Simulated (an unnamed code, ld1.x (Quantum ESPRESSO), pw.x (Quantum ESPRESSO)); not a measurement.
Tc: does the PAW potential hold in the solid?

technetium, PAW, made with ld1.x (Quantum ESPRESSO) 7.5 (PBEsol, scalar-relativistic). Core [Ar] 3d10, reference 4s2 4p6 4d5.5 5s1.5 5p0. Waves: 4s (bound): rcut 1.55, rcutus 1.85 bohr; 5s (bound): rcut 1.55, rcutus 1.85 bohr; 4p (bound): rcut 1.80, rcutus 2.20 bohr; 5p (bound, empty): rcut 1.80, rcutus 2.20 bohr; 4d (bound): rcut 1.40, rcutus 1.75 bohr; 4d channel at 0.05 Ry: rcut 1.40, rcutus 1.75 bohr. Local part: all-electron potential smoothed inside 1.85 bohr (lloc = -1). Core correction: Bessel-smoothed model core inside 1.45 bohr. Augmentation charge: PSQ, inside the norm-conserving radii.

Atomic tests: largest excitation error: +174 meV (all-electron minus pseudo) for 4s2 4p6 4d4 5s2 5p1, out of 7 test configurations; lowest eigenvalue of the overlap operator: -6.66 (p channel); it is negative, so in a basis up to 400 Ry S is not positive definite; density cutoff estimated by the generator: 485 Ry.

Crystal test: diamond Tc in pw.x 7.5, no spin, 8³ k-points, Fermi–Dirac smearing 0.01 Ry, cutoffs 70/780 Ry. The lattice is a test structure that the element need not adopt, and mesh and smearing are coarse.

pw.x input:

```
&control
  calculation='scf', prefix='x', pseudo_dir='./', outdir='./tmp', tstress=.true., disk_io='none'
/
&system
  ibrav=0, nat=2, ntyp=1, ecutwfc=70, ecutrho=780, nbnd=24,
  occupations='smearing', smearing='fd', degauss=0.01
/
&electrons
  conv_thr=1e-09, mixing_beta=0.4, electron_maxstep=70
/
ATOMIC_SPECIES
Tc 1.0 Tc.UPF
CELL_PARAMETERS angstrom
  0.00000000 2.73871963 2.73871963
  2.73871963 0.00000000 2.73871963
  2.73871963 2.73871963 0.00000000
ATOMIC_POSITIONS crystal
Tc 0.0000 0.0000 0.0000
Tc 0.2500 0.2500 0.2500
K_POINTS automatic
8 8 8 0 0 0
```

```bash
pw.x < Tc.scf.in > Tc.scf.out
```

Question: How does the run end?

Answer: Failed (cdiaghg: S matrix not positive definite). The atomic test gives a lowest overlap eigenvalue of -6.66 in the p channel. The ghost test of this file was not conclusive. Its overlap operator is not positive definite. The log shows:

```
Message from routine setup:
     using ibrav=0 with symmetry is DISCOURAGED, use correct ibrav instead
     lattice parameter (alat)  =       7.3192  a.u.
     unit-cell volume          =     277.2486 (a.u.)^3
     number of electrons       =        30.00
     number of Kohn-Sham states=           24
     kinetic-energy cutoff     =      70.0000  Ry
     charge density cutoff     =     780.0000  Ry
     scf convergence threshold =      1.0E-09
     Exchange-correlation= SLA  PW   PSX  PSC
     number of k points=    29  Fermi-Dirac smearing, width (Ry)=  0.0100
     Error in routine cdiaghg (50):
     S matrix not positive definite
```
